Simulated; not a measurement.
Method: DFT PBE, scalar-relativistic, plane waves, PAW. All cells share a 420 eV cutoff and Γ-centred k meshes spaced about 0.3 Å⁻¹ or finer (0.25 for metals, 2π included). No spin polarisation.

Relaxed structures of TlHg3S2, with energies over the first row. Coordination counts S atoms around Hg and Tl (those within 1.25 times the shortest such distance or 1.15 times the sum of covalent radii, 1.27 where that leaves under three; a plus sign parts nearer from farther groups; the shortest distance is added where it exceeds 1.18 times the sum of covalent radii; a slash parts the counts of unlike sites).

```tsv
#	form	sites	V (Å³/atom)	coordination	ΔE (meV/atom)
1	Pmm2	Tl 1d; Hg 1c, 1c, 1d; S 1b, 1a	28.1	Tl 2, Hg 2	0
2	P-6m2	Tl 1e; Hg 1b, 1a, 1d; S 1c, 1f	25.0	Tl 2+3, Hg 3 from 3.2 Å/2+3	41
3	P4/mmm	Tl 1a; Hg 2g, 1d; S 2h	25.5	Tl 8 from 3.3 Å, Hg 4 from 3.5 Å/2+8+8 from 6.0 Å	245
```

A further structure, relaxed alike:

```cif
data_structure
_symmetry_space_group_name_H-M 'P-3m1'
_symmetry_Int_Tables_number 164
_cell_length_a 4.1478
_cell_length_b 4.1478
_cell_length_c 10.4667
_cell_angle_alpha 90.000
_cell_angle_beta 90.000
_cell_angle_gamma 120.000
_cell_volume 155.95
loop_
_atom_site_label
_atom_site_type_symbol
_atom_site_symmetry_multiplicity
_atom_site_Wyckoff_symbol
_atom_site_fract_x
_atom_site_fract_y
_atom_site_fract_z
_atom_site_occupancy
Tl1 Tl 1 a 0.00000 0.00000 0.00000 1
Hg1 Hg 2 d 0.33333 0.66667 0.68396 1
Hg2 Hg 1 b 0.00000 0.00000 0.50000 1
S1 S 2 d 0.66667 0.33333 0.79700 1
```

Q: Where does it fall in the ranking, and at what energy?

A: It is the lowest, 93 meV/atom below row 1, with space group P-3m1 (No. 164) and 26.0 Å³/atom. Counting S atoms around Hg and Tl, this cell has Tl 6 from 3.2 Å, Hg 3/6 from 3.9 Å and row 1 has Tl 2, Hg 2. Around Tl lie 6 S at 3.20 Å, 6 Hg at 4.08 Å and 6 Tl at 4.15 Å; Hg on a site of symmetry 3m has 3 S at 2.67 Å and 3 Hg at 3.07 Å; Hg on a site of symmetry -3m is surrounded by 6 Hg at 3.07 Å; around S lie 3 Hg at 2.67 Å and 3 Tl at 3.20 Å.

No dispersion correction is applied, so the spacing and binding between layers, chains or molecules are poorly described (P4/mmm), and this can change margins and order among such cells. Spin–orbit coupling, which can matter for Hg and Tl, is left out. In P-3m1, Pmm2, P-6m2, P4/mmm an odd number of electrons in the primitive cell allows no gap without spin; a larger cell or a magnetic state could open one. Cells relaxed within their symmetry can be saddle points. Some candidate types were left out of the draw beforehand, so a known form may be missing.

Wall time of the runs, where recorded: PBE cell relaxation (4 runs, 6 atoms), 94 s to 6.2 min each on one thread; PBE phonon run, 14 min on 3 threads. They ran on Arm Neoverse V2. Launch command of the longest: `dft run input.yaml --threads 3 --pin off --max-ram 7680MiB --backend cpu --events-out ev --progress --plain --runs-dir out`. This isn't a like-for-like benchmark. The hosts were shared, and the program was a development build.
